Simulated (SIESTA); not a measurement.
**ZrCu under changes of volume**

One of the cells (15.585 Å³/atom); the others are scaled copies at fixed shape and fractional positions:

```
Zr Cu
1.0
     0.00000    2.49786    2.49786
     2.49786    0.00000    2.49786
     2.49786    2.49786    0.00000
Zr Cu
1 1
Direct
  0.00000 0.00000 0.00000
  0.25000 0.25000 0.25000
```

The cell was built by a generator and needn't be a form met in nature.

* Program: SIESTA 5.4.2
* Functional: xPBE
* Potentials or basis: unnamed code (PBE files)
* Basis: TZP (energy shift 0.01 Ry)
* Grid cutoff: 800 Ry
* Energy shift: 0.01 Ry
* k mesh: 9 × 9 × 9
* Occupations: fermi-dirac, width 0.05 eV
* Spin: no spin polarisation

```csv
volume (Å³/atom),energy over the lowest point (meV/atom),pressure (GPa)
14.650,969.35,107.1
14.961,?,?
15.273,586.66,90.1
15.585,419.06,82.4
15.897,266.29,75.0
16.208,127.41,68.1
16.520,0.00,62.6
```

Problem. What does the run at 14.961 Å³/atom give?

Solution. Energy over the lowest point 769.87 meV/atom; pressure 98.2 GPa.

Worked out: A Birch-Murnaghan fit of order 3 (a polynomial in V^(-2/3)) to the other rows has no minimum within the range. It gives 769.70 meV/atom at 14.961 Å³/atom, against the run's 769.87, and -dE/dV = 98.3 GPa, against 98.2.

Energies are extrapolated to zero smearing.

Caveats: semicore shells carry a single zeta, which can move pressures by several GPa and volumes by a few percent; the cell as given lies far from equilibrium; the potentials were made for another functional, which shifts forces and pressure; the basis of atomic orbitals isn't converged, which shifts pressures, moduli and gaps.

Cost: 7 timed runs behind this (xPBE single point; inputs of 2 atoms) took 54 to 66 s of wall time each (median 60 s), on one thread of Intel Xeon Platinum 8581C (Emerald Rapids). Launch command of the longest: `siesta ZrCu.fdf > ZrCu.out 2>&1`. The hosts were shared with other jobs.
